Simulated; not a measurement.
An input:

```yaml
crystal:
  lattice:
    - [2.569259227, 0.0, 0.0]
    - [-1.2846296135, 2.2250437595, 0.0]
    - [0.0, 0.0, 8.3912006354]
  atoms:
    - { symbol: Cr, position: [0.0, 0.0, 0.0] }
    - { symbol: Cr, position: [0.0, 0.0, 0.5] }
    - { symbol: Cr, position: [0.3333333333, 0.6666666667, 0.25] }
    - { symbol: Cr, position: [0.6666666667, 0.3333333333, 0.75] }
hamiltonian:
  xc: rpbe
  pseudopotentials:
    kind: paw
    paw:
      Cr: "pseudopotentials/Cr.paw"
basis:
  ecutwfc: 420
  fft_grid_basis: typed
kpoints:
  mp_grid: { grid: [14, 14, 4], shift: [0, 0, 0] }
magnetization:
  spin_polarized: false
scf:
  occupations: { method: fermi_dirac, width: 0.1 }
relax:
  max_steps: 60
  f_tol: 0.01
  cell: {}
```

Output

```
Engine: dft, aarch64-unknown-linux-gnu
Pseudopotentials: kind: paw
Pseudopotential: Cr, paw, valence charge 14, recommended cutoff 420 eV (normal) 
Functional definition: RPBE
  parameter kappa = 0.804
  parameter beta = 0.06672455060314922
  exchange = rpbe_x(kappa = kappa, mu = beta*pi^2/3)
  correlation = pbe_c(beta = beta)
Crystal: 4 atoms, lattice volume = 47.970 Å³
Basis set: ecut = 420 eV, 959 PW (Γ), exchange–correlation on 36×36×120 points (8 copies of the dense FFT grid, shifted against one another)
Bands: 34, of which v1, the nominal top of the filled ones, is band 28 counted from 1 (27 counted from 0)
Symmetry: 24 space group operations
Space group: P63/mmc (ITA 194), of the structure as read, at distance tolerance 3.6e-5 Å
k-points: 72 of 784
Non-local potential: Cr, projectors of the file, l = 0: 3, l = 1: 2, l = 2: 3, l = 3: 1
PAW form: soft (Blöchl's): semilocal exchange-correlation on the pseudo side does not see the compensation charge
PAW frozen core: Cr, regenerated for the run's functional, and the local potential with it (the file was generated under x = pbe(κ = 0.804, μ = 0.2195149727645171), c = pbe(β = 0.06672455060314922))
PAW one-centre angular grid: Cr, 590 points (default); XC on 64 Gauss nodes
Initial density: superposition of atomic densities (neutral atoms: chi_scale 0, normalization atom), corrected by the library's trained network
Initial wavefunctions: pseudopotential atomic-orbital guess
Functional: x = rpbe, c = pbe(β = 0.06672455060314922)
SCF iter   1: F=—  HF=-13527.406031 eV  |F-HF|=—  |Δ(HF+E_count)|=         —  Δρ=1.24e-2  dr2=5.52e-2  ethr=1.77e-3  ⟨swp⟩=4.5  Hψ=15472  notcnv=0
automatic band count: the SCF goes on with 40 bands, as 34 were too few: the levels above may hold too much charge
SCF iter   2: F=—  HF=-13527.396634 eV  |F-HF|=—  |Δ(HF+E_count)|=   9.40e-3  Δρ=5.65e-3  dr2=1.21e-2  ethr=9.86e-5  ⟨swp⟩=2.0  Hψ=4027  notcnv=0
SCF iter   3: F=—  HF=-13527.394087 eV  |F-HF|=—  |Δ(HF+E_count)|=   2.55e-3  Δρ=6.56e-4  dr2=1.54e-4  ethr=2.16e-5  ⟨swp⟩=2.0  Hψ=3639  notcnv=0
SCF iter   4: F=—  HF=-13527.394059 eV  |F-HF|=—  |Δ(HF+E_count)|=   2.73e-5  Δρ=2.74e-4  dr2=2.63e-5  ethr=2.75e-7  ⟨swp⟩=2.8  Hψ=5443  notcnv=0
SCF iter   5: F=—  HF=-13527.394126 eV  |F-HF|=—  |Δ(HF+E_count)|=   6.66e-5  Δρ=4.87e-5  dr2=5.25e-7  ethr=4.70e-8  ⟨swp⟩=2.1  Hψ=3955  notcnv=0
SCF iter   6: F=-13527.394127 eV  HF=-13527.394127 eV  |F-HF|=8.43e-9  |Δ(HF+E_count)|=   9.18e-7  Δρ=7.60e-6  dr2=1.26e-8  ethr=1.79e-10  ⟨swp⟩=4.0  Hψ=8283  notcnv=0
SCF 1 converged in 6 iterations: F = -13527.394127 eV  dr2 = 1.26e-8
...
iter 4 did not close the SCF: its close was put off for the readings that it lacked (scf_convergence_deferred on its scf_iter line)
SCF iter   4: F=-13527.473919 eV  HF=-13527.473919 eV  |F-HF|=3.64e-12  |Δ(HF+E_count)|=  6.18e-11  Δρ=7.56e-8  dr2=1.05e-12  ethr=1.00e-12  ⟨swp⟩=1.0  Hψ=2880  notcnv=0
iter 5 did not close the SCF: its close was put off for the readings that it lacked (scf_convergence_deferred on its scf_iter line)
SCF iter   5: F=-13527.473919 eV  HF=-13527.473919 eV  |F-HF|=3.64e-12  |Δ(HF+E_count)|=    0.00e0  Δρ=2.33e-8  dr2=1.70e-13  ethr=1.00e-12  ⟨swp⟩=1.0  Hψ=2880  notcnv=0
iter 6 did not close the SCF: its close was put off for the readings that it lacked (scf_convergence_deferred on its scf_iter line)
SCF iter   6: F=-13527.473919 eV  HF=-13527.473919 eV  |F-HF|=1.82e-12  |Δ(HF+E_count)|=  1.82e-12  Δρ=7.34e-9  dr2=2.08e-14  ethr=1.00e-12  ⟨swp⟩=1.0  Hψ=2880  notcnv=0
SCF iter   7: F=-13527.473919 eV  HF=-13527.473919 eV  |F-HF|=1.82e-12  |Δ(HF+E_count)|=    0.00e0  Δρ=3.10e-9  dr2=2.36e-15  ethr=1.00e-12  ⟨swp⟩=1.0  Hψ=6048  notcnv=0
SCF 9 converged in 7 iterations: F = -13527.473919 eV  dr2 = 2.36e-15
relax step   9: F+E_penalty+E_count = -13527.47391855 eV  Δ(F+E_penalty+E_count) = -1.845e-5 eV  max|allowed force component| = 1.850e-17 eV/Å  Δτ_max = 0.0000 Å  P = +0.010 GPa  Ω = 48.677 Å³  stress off target by 1.96e-2 GPa  SCF on the basis re-selected at this cell (its energy is not comparable with the rows above)  (7 SCF iters)
basis re-selected at this cell: Δ(F+E_penalty+E_count) = -1.845e-5 eV, ΔP = -0.001 GPa vs the last step (what re-selecting the basis moved, of the pressure what is left beyond the Pulay correction that the steps carried, after the strain that the cell walked since its last selection, with what the two solves' SCF thresholds leave and, on support functions, any second-order correction that the steps lacked; it is no measure of the basis error at this ecutwfc). This SCF's stress stands 1.96e-2 GPa from its target on what of the cell is left free (relax.cell.stress_tol is 5.00e-2 GPa) and its largest allowed force component is 1.85e-17 eV/Å (relax.f_tol is 1.00e-2 eV/Å): within both
SCF converged after 7 iterations
Free energy (F): -13527.473919 eV
Harris-Foulkes:  -13527.473919 eV  (|F-HF|=1.82e-12)
Internal energy: -13527.257449 eV  (E = F + TS)
E sigma→0 (E₀):  -13527.365684 eV
Entropy (-TS):   -0.216470 eV (-54.117 meV/atom)
Fermi energy:    18.241802 eV
--- Per-component energies (eV) ---
  E_band       = -628.399171
  E_kinetic    = 1370.654310
  E_local      = -4897.993665  (includes V_loc(G=0)·N_el)
  E_nonlocal   = 311.410813
  E_hartree    = 2128.072811
  E_xc         = -559.510768
  E_vxc        = -712.671918  (∫ρ·V_xc dr)
  E_paw        = -4797.492383  (= ΣΔE_a)
  E_vpaw       = -955.945820  (= ΣTr[D̂ρ^β])
  E_aug_tail   = 0.001485  (compensation charges beyond the density's cutoff)
  E_ewald      = -7082.196946
  E_core_change = -0.203106  (= ΣΔE_core)
  E_smearing   = -0.216470  (= −TS)
  E_closure    = -0.000000  (closes the sum)
  Σ components = -13527.473919   (vs F -13527.473919, Δ=0.00e0)
--- Forces (eV/Å), atoms counted from 1 ---
  atom   1  Cr    -0.00000000    -0.00000000     0.00000000
  atom   2  Cr    -0.00000000    -0.00000000    -0.00000000
  atom   3  Cr     0.00000000     0.00000000     0.00000000
  atom   4  Cr     0.00000000    -0.00000000     0.00000000
  max |Σ_I F_I| component: 5.26e-30 eV/Å
--- Stress (GPa, compression-positive) ---
        0.005320      -0.000000       0.000000
       -0.000000       0.005320       0.000000
        0.000000       0.000000       0.019596
  P = ⅓ Tr σ = 0.0101 GPa (0.101 kbar)
--- Relaxed structure (7 steps of the walk, 7 accepted, 2 SCFs on fresh bases) ---
  F+E_penalty+E_count = -13527.47391855 eV   max|allowed force component| = 1.850e-17 eV/Å   (the final SCF, on the basis selected at the relaxed cell)
  cell:  # Å, volume = 48.6769 Å³
    - [2.5195407504651346, 1.0284700641517304e-34, 0.0]
    - [-1.2597703752325673, 2.1819862957729157, 0.0]
    - [0.0, 0.0, 8.854202436926736]
  atoms:
    - { symbol: Cr, position: [-2.338289779911291e-34, -7.52865110658396e-35, -1.6735673222469873e-36] }
    - { symbol: Cr, position: [2.3250455654457018e-34, 6.717179729826408e-35, 0.5] }
    - { symbol: Cr, position: [0.3333333333333333, 0.6666666666666667, 0.25] }
    - { symbol: Cr, position: [0.6666666666666667, 0.3333333333333333, 0.75] }
```

Timing: the RPBE relaxation behind this (4 atoms in its input) needed 30 s of wall time on 2 threads (processor not recorded). The program was a development build.
